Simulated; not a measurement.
Structure: GaAs, 4H polytype, at its r2SCAN minimum. The symmetry is P6_3mc (No. 186, hexagonal); a = 4.001 Å, c = 13.120 Å in the conventional setting, 22.74 Å³ an atom. Ga is surrounded by 4 As at 2.45 Å; Ga is surrounded by 4 As at 2.45–2.47 Å; As is surrounded by 4 Ga at 2.45 Å; As is surrounded by 4 Ga at 2.45–2.47 Å.

```cif
data_structure
_symmetry_space_group_name_H-M 'P 1'
_symmetry_Int_Tables_number 1
_cell_length_a 4.0013
_cell_length_b 4.0013
_cell_length_c 13.1198
_cell_angle_alpha 90.000
_cell_angle_beta 90.000
_cell_angle_gamma 120.000
_cell_volume 181.91
loop_
_atom_site_label
_atom_site_type_symbol
_atom_site_fract_x
_atom_site_fract_y
_atom_site_fract_z
_atom_site_occupancy
Ga1 Ga 0.00000 0.00000 0.00036 1
Ga2 Ga 0.33333 0.66667 0.24986 1
Ga3 Ga 0.00000 0.00000 0.50036 1
Ga4 Ga 0.66667 0.33333 0.74986 1
As1 As 0.00000 0.00000 0.18703 1
As2 As 0.33333 0.66667 0.43775 1
As3 As 0.00000 0.00000 0.68703 1
As4 As 0.66667 0.33333 0.93775 1
```

The questions ask for values computed with a PAW code on this geometry. No magnetic order. The prototype was imposed, so other structures may be more stable.

Given (12×12×2 mesh): The PBE gap is direct at Γ: 0.47 eV.

**Question.** What does PBE+SOC give for the gap (12×12×2 mesh)?

**Answer.** With PBE+SOC the gap is 0.36 eV and direct, at Γ. The gap differs by -0.11 eV from PBE's.

**Question.** How does the gap change from PBE to r2SCAN (12×12×2)?

**Answer.** The r2SCAN gap is direct at Γ: 0.97 eV. The gap differs by +0.50 eV from PBE's.

**Question.** How does the gap change from PBE to PBE0 (6×6×2)?

**Answer.** PBE0 gives a direct gap of 1.94 eV at Γ. The gap differs by +1.47 eV from PBE's.

Only the levels marked +SOC include spin-orbit coupling.

The meshes of the hybrids are coarse, so their gaps aren't converged to the digits shown.

Run times: 6 timed runs behind this (inputs of 8 atoms) took 11 s to 1.7 min of wall time each (median 38 s), on 2 threads of AMD EPYC 7R13 (Zen 3), plus one NVIDIA H100 GPU for 2 of the runs. Of these: PBE band structure, 30 s on 2 threads; r2SCAN single point, 32 s on 2 threads; r2SCAN relaxation, 44 s on 2 threads; PBE relaxation, 71 s on 2 threads; PBE0 single point, 1.7 min on one NVIDIA H100 GPU, with 2 threads. Each time covers all that its run computed. The hosts were shared with other jobs. The program was a development build.
